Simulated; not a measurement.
## Run, NaMnSe

input.yaml

```yaml
crystal:
  lattice:
    - [4.395112, -0.009363, 0.001698]
    - [-0.009363, 4.383528, 0.004339]
    - [0.002857, 0.007301, 7.355658]
  atoms:
    - { symbol: Se, position: [0.982681, 0.478618, 0.210094] }
    - { symbol: Se, position: [0.481782, 0.991618, 0.788629] }
    - { symbol: Mn, position: [0.99451, 0.993925, 0.001216], spin: 4.5, spin_axis: [0.00039, 0.00099, 1.0] }
    - { symbol: Mn, position: [0.500163, 0.488652, 0.003817], spin: 4.5, spin_axis: [0.00039, 0.00099, 1.0] }
    - { symbol: Na, position: [0.026646, 0.505654, 0.638426] }
    - { symbol: Na, position: [0.485592, 0.996509, 0.349597] }
kpoints:
  mp_grid: { grid: [4, 4, 3], shift: [0.5, 0.0, 0.0] }
magnetization:
  noncollinear: true
  spin_orbit: true
scf:
  occupations: { method: fermi_dirac }
  lower_state_search: "off"
  max_iter: 200
hamiltonian:
  pseudopotentials: { kind: paw_fr }
  xc: pbe
  hubbard:
    projectors: all-electron-ortho-atomic
    sites: [{ species: Mn, l: d, u_eff: 4.34 }]
basis:
  ecutwfc: 420
  fft_grid_basis: typed
output:
  forces: true
  stress: true
  eigenvalues: true
  populations: true
  elf: true
  write_potential: true
  volumetric_format: npy
  dos:
    e_range: [-12, 8]
    de: 0.05
    projected: { site_lists: { Mn: [Mn], Na: [Na], Se: [Se] } }
    method: { smearing: { sigma: 0.1, scheme: gaussian } }
checkpoint:
  read: saved_state
```

The saved state is an earlier solution for the same cell, perhaps on another mesh. Magnetic state (reached from a saved solution, and it need not be the lowest): Mn3 along (0.01, -0.06, 1.00), Mn4 along (0.01, -0.06, 1.00).

Parts of the output:

```
Warning: output.stress: scf.convergence.dr2_threshold = 1e-7 eV (the SCF's general default) is looser than the 6e-10 eV advised for a printed stress (1e-10 eV for each atom of the cell: 6).
Se: projections on atomic orbitals take those of the free atom [Ar] 3d10 4s2 4p4, of charge +0.00 (hamiltonian.pseudopotentials.projection_atoms); the dataset's partial waves leave at most 1.8e-9 of an orbital's norm unspanned inside its sphere
Mn: projections on atomic orbitals take those of the free atom [Ne] 3s2 3p6 3d5 4s2, of charge +0.00 (hamiltonian.pseudopotentials.projection_atoms); the dataset's partial waves leave at most 9.1e-10 of an orbital's norm unspanned inside its sphere
Na: projections on atomic orbitals take those of the free atom [He] 2s2 2p6 3s1, of charge +0.00 (hamiltonian.pseudopotentials.projection_atoms); the dataset's partial waves leave at most 1.9e-11 of an orbital's norm unspanned inside its sphere
Pseudopotentials: kind: paw_fr
Pseudopotential: Se, paw_fr, valence charge 16, recommended cutoff 420 eV (normal), Se.paw#standard-fr
Pseudopotential: Mn, paw_fr, valence charge 15, recommended cutoff 420 eV (normal), Mn.paw#standard-fr
Pseudopotential: Na, paw_fr, valence charge 9, recommended cutoff 420 eV (normal), Na.paw#standard-fr
Functional definition: PBE
  exchange = pbe_x(kappa = kappa, mu = beta*pi^2/3)
  correlation = pbe_c(beta = beta)
Crystal: 6 atoms, lattice volume = 141.714 Å³
Basis set: ecut = 420 eV, 2807 PW (Γ), exchange–correlation on 60×60×100 points (8 copies of the dense FFT grid, shifted against one another)
Bands: 96, of which v1, the nominal top of the filled ones, is band 80 counted from 1 (79 counted from 0)
Symmetry: 1 space group operations
Magnetic group: BNS 1.1 (UNI 1), of the structure as read, at distance tolerance 5.2e-5 Å
k-points: 48
Initial density: read from a saved state, or passed on in memory by an earlier SCF of this step, an earlier step, the calling program or the single point that the run made first
Starting moments: Σ|m| = 9 μB on 2 of 6 sites; this step starts from the density that it was given
Functional: x = pbe(κ = 0.804, μ = 0.2195), c = pbe(β = 0.0667)
SCF iter   1: F=—  Δρ=7.25e-3  dr2=6.87e-3  dr2_m=1.72e-2  |M|=8.64e0 ∫|m|=8.83e0 μB mc-row=1.7e-3 uncertified=8
SCF iter   2: F=—  Δρ=5.13e-3  dr2=3.08e-3  dr2_m=8.21e-3  |M|=8.68e0 ∫|m|=8.84e0 μB mc-row=3.9e-4 uncertified=1
SCF iter   3: F=—  Δρ=3.69e-3  dr2=1.68e-4  dr2_m=4.44e-3  |M|=8.71e0 ∫|m|=8.87e0 μB mc-row=0.0e0
SCF iter   4: F=—  Δρ=3.67e-4  dr2=3.93e-4  dr2_m=1.54e-5  |M|=8.72e0 ∫|m|=8.88e0 μB mc-row=0.0e0
SCF iter   5: F=—  Δρ=4.02e-4  dr2=4.44e-4  dr2_m=3.52e-6  |M|=8.72e0 ∫|m|=8.89e0 μB mc-row=0.0e0
SCF iter   6: F=—  Δρ=2.64e-4  dr2=2.53e-4  dr2_m=2.77e-6  |M|=8.72e0 ∫|m|=8.89e0 μB mc-row=0.0e0
SCF iter   7: F=—  Δρ=1.08e-4  dr2=6.34e-5  dr2_m=5.64e-7  |M|=8.72e0 ∫|m|=8.89e0 μB mc-row=0.0e0
SCF iter   8: F=—  Δρ=7.58e-5  dr2=8.28e-6  dr2_m=2.29e-7  |M|=8.72e0 ∫|m|=8.89e0 μB mc-row=0.0e0
SCF iter   9: F=—  Δρ=4.34e-5  dr2=3.42e-6  dr2_m=1.12e-7  |M|=8.72e0 ∫|m|=8.89e0 μB mc-row=0.0e0
SCF iter  10: F=—  Δρ=1.69e-5  dr2=4.14e-7  dr2_m=6.19e-8  |M|=8.72e0 ∫|m|=8.89e0 μB mc-row=0.0e0
SCF iter  11: F=-21708.8780 eV  Δρ=6.77e-6  dr2=9.55e-8  dr2_m=1.67e-8  |M|=8.72e0 ∫|m|=8.89e0 μB mc-row=0.0e0
Magnetization: |M| = 8.7228 μB,  M = (+0.0998, -0.4863, +8.7087) μB
Absolute magnetization: 8.8910 μB (∫|m|, with the PAW one-centre terms)
  site 0: m = (+0.0002, -0.0009, +0.0154) μB, |m| = 0.0154 μB  (R = 1.08 Å)
  site 1: m = (+0.0003, -0.0012, +0.0211) μB, |m| = 0.0212 μB  (R = 1.09 Å)
  site 2: m = (+0.0525, -0.2412, +4.2941) μB, |m| = 4.3012 μB  (R = 1.08 Å)
  site 3: m = (+0.0386, -0.2058, +3.7131) μB, |m| = 3.7190 μB  (R = 1.08 Å)
  site 4: m = (+0.0001, +0.0001, -0.0023) μB, |m| = 0.0023 μB  (R = 1.29 Å)
  site 5: m = (+0.0000, +0.0005, -0.0097) μB, |m| = 0.0097 μB  (R = 1.32 Å)
Free energy (F): -21708.8780 eV
Harris-Foulkes:  -21708.8780 eV  (|F-HF|=4.55e-8)
Internal energy: -21708.8039 eV  (E = F + TS)
E sigma→0 (E₀):  -21708.8410 eV
Entropy (-TS):   -0.0741 eV (-12.354 meV/atom)
Fermi energy:    8.2492 eV
--- Forces (eV/Å), atoms counted from 1 ---
  atom   1  Se     0.2268     0.1944     0.5557
  atom   2  Se     0.1504    -0.0167    -0.4283
  atom   3  Mn    -0.1087    -0.1858    -0.0699
  atom   4  Mn    -0.2001     0.0745    -0.1580
  atom   5  Na    -0.1146    -0.0443     0.0187
  atom   6  Na     0.0461    -0.0221     0.0818
--- Stress (GPa, compression-positive) ---
       -0.1056       0.0138       0.1473
        0.0138       0.0602       0.2701
        0.1474       0.2701       1.2181
  P = ⅓ Tr σ = 0.3909 GPa (3.909 kbar)
--- Löwdin populations: 6 sites ---
  site symbol       q [e]
     0     Se     16.9431
     1     Se     16.9495
     2     Mn     14.0733
     3     Mn     14.4064
     4     Na      8.5387
     5     Na      8.5541
  spilling = 0.0067 (of n_electrons = 80.0000)
```

Origin: a cell with some sites substituted, so it need not be a known compound. Caveats: the SCF threshold is loose for a stress; the k mesh is coarse if the cell is a metal.

Run time: the run behind this (6 atoms in its input) took 3.3 min of wall time on 2 threads (processor not recorded). The program was a development build.
